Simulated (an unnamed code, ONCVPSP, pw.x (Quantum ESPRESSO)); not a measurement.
## Equation-of-state test of one ONCV potential (boron (B))

* Element: boron
* Generator: ONCVPSP 4.0.1.1 (patched build)
* Type: optimised norm-conserving Vanderbilt (ONCV)
* Functional: LDA (Perdew-Wang 92)
* Relativity: scalar-relativistic
* Frozen core: [He]
* Valence charge: 3
* Reference configuration: 2s2 2p1
* Partial waves: 2s: rc 1.40 bohr, ncon 4, nbas 8, qcut 5.6 1/bohr, local; 2p: rc 4.00 bohr, ncon 3, nbas 6, qcut 2.9 1/bohr, 2 projectors, debl 3 Ha; d scattering state at 0.28 Ha: rc 4.35 bohr, ncon 4, nbas 8, qcut 2.2 1/bohr, 2 projectors, debl 3.6 Ha
* Local potential: the s channel
* Core correction: polynomial model core, fcfact 0.4

Atomic tests: cutoffs needed: 12 Ha and 16 Ha (the cutoffs (Ha) at which the residual kinetic energy of the hardest occupied pseudo-wave falls to 1 and 0.1 mHa per electron); ghost test: no bound ghost flagged; GHOST(+) flagged for p at 87.4 eV, d at 105.9 eV, d at 468.9 eV; largest excitation error: +1045 meV (all-electron minus pseudo) for 2s1 2p0, out of 4 test configurations.

Crystal test: fcc B in pw.x 7.5, no spin, 18³ k-points, Fermi–Dirac smearing 0.01 Ry, cutoffs 50/200 Ry. The reference is all-electron LAPW (unnamed code) with the same functional, mesh and smearing; V0 and B0 come from Birch–Murnaghan fits to the pressures at five volumes. Errors are pseudo minus all-electron; Δ is the rms difference of the E(V) curves that follow from these fits, minima aligned, over ±6 % about the mean V0. Mesh and smearing are coarse, so the numbers serve the comparison and aren't converged zero-temperature values; the lattice is a test structure that the element need not adopt.

```csv
V (Å³/atom),P all-electron (GPa),P pseudo (GPa)
5.426,15.46,474.66
5.569,6.88,362.75
5.712,-0.74,259.05
5.855,-7.51,176.41
5.998,-13.52,102.63
```

All-electron: a0 = 2.835 Å (V0 = 5.70 Å³/atom), B0 = 289.8 GPa.

Pseudopotential: converged, but broken (pressure over 100 GPa off). The pressure does not cross zero within the volumes sampled, so no fit is given. The largest radius (4.35 bohr) exceeds half the bond length (1.90 bohr), so the spheres overlap, which is one possible source of error among others. A pressure error of this size marks a broken potential; the numbers have no physical meaning.

At the middle volume, how do free energy and pressure move when the wave cutoff is lowered (ecutrho kept at four times it)?

```json
{"cutoff (Ry)": "22", "shift of F (meV/atom)": "+283.5", "shift of P (GPa)": "+7.17"}
{"cutoff (Ry)": "30", "shift of F (meV/atom)": "+94.4", "shift of P (GPa)": "-9.41"}
{"cutoff (Ry)": "40", "shift of F (meV/atom)": "+25.9", "shift of P (GPa)": "-2.00"}
```

Input at the middle volume:

```
&control
  calculation='scf', prefix='x', pseudo_dir='./', outdir='./tmp', tstress=.true., disk_io='none'
/
&system
  ibrav=0, nat=1, ntyp=1, ecutwfc=50, ecutrho=200, nbnd=8,
  occupations='smearing', smearing='fd', degauss=0.01
/
&electrons
  conv_thr=1e-09, mixing_beta=0.4, electron_maxstep=70
/
ATOMIC_SPECIES
B 1.0 B.UPF
CELL_PARAMETERS angstrom
  0.00000000 1.41879419 1.41879419
  1.41879419 0.00000000 1.41879419
  1.41879419 1.41879419 0.00000000
ATOMIC_POSITIONS crystal
B 0.0000 0.0000 0.0000
K_POINTS automatic
18 18 18 0 0 0
```

```bash
pw.x < B.scf.in > B.scf.out
```

Lines of the output:

```
Message from routine setup:
     using ibrav=0 with symmetry is DISCOURAGED, use correct ibrav instead
     lattice parameter (alat)  =       3.7917  a.u.
     unit-cell volume          =      38.5465 (a.u.)^3
     number of electrons       =         3.00
     number of Kohn-Sham states=            8
     kinetic-energy cutoff     =      50.0000  Ry
     charge density cutoff     =     200.0000  Ry
     scf convergence threshold =      1.0E-09
     Exchange-correlation= SLA  PW   NOGX NOGC
     number of k points=   195  Fermi-Dirac smearing, width (Ry)=  0.0100
     iteration #  1     ecut=    50.00 Ry     beta= 0.40
     total energy              =      -5.24889569 Ry
     estimated scf accuracy    <       0.00957051 Ry
     iteration #  2     ecut=    50.00 Ry     beta= 0.40
     total energy              =      -5.24747742 Ry
     estimated scf accuracy    <       0.00327431 Ry
     iteration #  3     ecut=    50.00 Ry     beta= 0.40
     total energy              =      -5.24753393 Ry
     estimated scf accuracy    <       0.00000129 Ry
     iteration #  4     ecut=    50.00 Ry     beta= 0.40
     c_bands:  1 eigenvalues not converged
     c_bands:  1 eigenvalues not converged
     c_bands:  1 eigenvalues not converged
     total energy              =      -5.24753540 Ry
     estimated scf accuracy    <       0.00000002 Ry
     iteration #  5     ecut=    50.00 Ry     beta= 0.40
     total energy              =      -5.24753540 Ry
     estimated scf accuracy    <          3.8E-09 Ry
     iteration #  6     ecut=    50.00 Ry     beta= 0.40
     the Fermi energy is    19.3295 ev
!    total energy              =      -5.24753540 Ry
     estimated scf accuracy    <          9.1E-13 Ry
     smearing contrib. (-TS)   =      -0.00043279 Ry
     The total energy is F=E-TS. E is the sum of the following terms:
     one-electron contribution =       5.27291282 Ry
     hartree contribution      =       0.00928474 Ry
     xc contribution           =      -2.83408934 Ry
     ewald contribution        =      -7.69521083 Ry
     convergence has been achieved in   6 iterations
          total   stress  (Ry/bohr**3)                   (kbar)     P=     2590.53
     Message from routine punch:
     Nothing written, as per user request (disk_io='none')
```

The run at the middle volume (195 k-points, 6 iterations) took about 8.8 s on one core of a shared host (Neoverse-N1, 64 threads, 124 GiB, load 60).
